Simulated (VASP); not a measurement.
# ZnSe: relaxed cell and band gap, by functional

ZnSe, F-43m (no. 216), 2 atoms in the cell.

| Functional | Volume (Å³/atom) | Change from the starting volume (fraction) | Gap, path and mesh (eV) |
|---|---|---|---|
| rev-vdW-DF2 | 23.16 | 0.018 | 1.09 |
| vdW-DF-cx | 22.74 | -0.001 | 1.21 |
| vdW-DF3-opt1 | 22.68 | -0.003 | 1.15 |
| vdW-DF3-opt2 | 23.01 | 0.011 | 1.09 |

## Input of the first row

INCAR.step1:
```
PREC = Accurate
ENCUT = 600
EDIFF = 1E-7
ISMEAR = 0
SIGMA = 0.02
LREAL = False
LASPH = True
GGA_COMPAT = False
ALGO = Normal
NELM = 150
ISIF = 3
LWAVE = False
LCHARG = False
GGA = MK
PARAM1 = 0.1234568
PARAM2 = 0.7114
ZAB_VDW = -1.8867
LUSE_VDW = True
AGGAC = 0.0
IBRION = 2
EDIFFG = -0.002
NSW = 60
KPAR = 4
```

INCAR.step2, as INCAR.step1 but for:
```
- NSW = 60
+ NSW = 40
```

INCAR.step3, as INCAR.step2 but for:
```
- ISIF = 3
- IBRION = 2
- EDIFFG = -0.002
- NSW = 40
+ ISIF = 2
+ NBANDS = 16
```

KPOINTS:
```
k-points
0
Gamma
  6 6 6
```

KPOINTS_OPT:
```
path GXWKGLUWLK,UX
8
line-mode
reciprocal
 0.0000000000  0.0000000000  0.0000000000  G
 0.5000000000  0.0000000000  0.5000000000  X

 0.5000000000  0.0000000000  0.5000000000  X
 0.5000000000  0.2500000000  0.7500000000  W

 0.5000000000  0.2500000000  0.7500000000  W
 0.3750000000  0.3750000000  0.7500000000  K

 0.3750000000  0.3750000000  0.7500000000  K
 0.0000000000  0.0000000000  0.0000000000  G

 0.0000000000  0.0000000000  0.0000000000  G
 0.5000000000  0.5000000000  0.5000000000  L

 0.5000000000  0.5000000000  0.5000000000  L
 0.6250000000  0.2500000000  0.6250000000  U

 0.6250000000  0.2500000000  0.6250000000  U
 0.5000000000  0.2500000000  0.7500000000  W

 0.5000000000  0.2500000000  0.7500000000  W
 0.5000000000  0.5000000000  0.5000000000  L

 0.5000000000  0.5000000000  0.5000000000  L
 0.3750000000  0.3750000000  0.7500000000  K

 0.6250000000  0.2500000000  0.6250000000  U
 0.5000000000  0.0000000000  0.5000000000  X
```

POSCAR.step1:
```
ZnSe
1.0
    0.0000000000      2.8338000000      2.8338000000
    2.8338000000      0.0000000000      2.8338000000
    2.8338000000      2.8338000000      0.0000000000
Se Zn
1 1
Direct
    0.7500000000      0.7500000000      0.7500000000
    0.0000000000      0.0000000000      0.0000000000
```

Commands (each step's output is kept before the next begins):
```
cat potpaw_PBE.64/Se/POTCAR potpaw_PBE.64/Zn/POTCAR > POTCAR
cp INCAR.step1 INCAR
cp POSCAR.step1 POSCAR
mpirun -np 4 vasp_std > vasp.out
cp CONTCAR POSCAR
rm WAVECAR CHG
cp INCAR.step2 INCAR
mpirun -np 4 vasp_std > vasp.out
cp CONTCAR POSCAR
rm WAVECAR CHG
cp INCAR.step3 INCAR
mpirun -np 4 vasp_std > vasp.out
```

Changes of the last row against the first:
```
(all steps)
- PARAM2 = 0.7114
+ PARAM2 = 0.58
+ IVDW_NL = 4
```

VASP 6.6.1 took 145 s on 4 cores (Intel Xeon 6975P-C (Granite Rapids)), a shared host.
